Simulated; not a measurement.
# V started on a Y site in rocksalt YN, 64 atoms, charge −1

All numbers come from an electronic-structure code (PAW, plane waves, no spin–orbit coupling) at the single k point (¼, ¼, ¼) without its symmetry partners. The atoms were relaxed with PBEsol in a fixed cell; other functionals are single points on those atoms unless said otherwise. The valence top and gap of the host come from its small cell on a dense mesh, with the band extrema sought between the mesh points, lined up by the mean potential, PBEsol gap 0.07 eV, r²SCAN gap 0.54 eV. The charge correction uses an assumed dielectric constant of 20.

Cell: a = 9.713 Å, b = 9.713 Å, c = 9.713 Å, α = 90.00°, β = 90.00°, γ = 90.00°.

Nearest atoms after relaxation, from the placed atom (for vacancies from the middle of the vacant sites): N at 2.36 Å, N at 2.36 Å, N at 2.36 Å, N at 2.36 Å, N at 2.36 Å, N at 2.36 Å, Y at 3.38 Å, Y at 3.38 Å.

Chemical potentials μ are those of reference phases of the elements at zero temperature by the same functional (the usual solids, diamond for C, grey Sn, and the molecules H2, N2, O2, F2, Cl2, Br2 and S8).

```csv
functional,E(defect) − E(host) − Σ nμ + q·E_VBM (eV),monopole (eV),alignment (eV),formation energy at E_F = VBM (eV),moment (μB),"wall time, shared host"
PBEsol,3.79,0.11,-0.08,3.82,3.0,11 s on NVIDIA GB300 (relaxation)
```

Q: Estimate the formation energy and moment that r²SCAN gives on these atoms.

A: 3.60 eV at E_F = VBM (3.54 eV before the monopole term 0.11 eV and the alignment -0.05 eV), moment 3.0 μB.

Q: How does the monopole term follow by hand for this cubic cell?

A: q²·α·e²/(4πε₀)/(2εL) with the Madelung constant α = 2.837 and e²/4πε₀ = 14.40 eV·Å: 1 × 2.837 × 14.40 / (2 × 20 × 9.713) = 0.11 eV.

r²SCAN one-electron levels near the gap (the ten most localised at most), from the host's valence top, not corrected for the charge's images:

```
level (eV)  spin  filling  atoms sharing it  element of the atom with most weight
      0.55    up     1.00               3.1                                     V
      0.55    up     1.00               3.1                                     V
      0.56    up     1.00               3.2                                     V
```

The charge may sit partly in a band of the host, at the cell's one k point and not at the band edge; then the formation energy is too high and the charge correction doesn't apply as it stands.

All elements are taken at their own reference at once; growth conditions shift these energies, within the limits that competing phases set.

One k point and a cell of this size can leave errors of several tenths of an eV in such numbers.
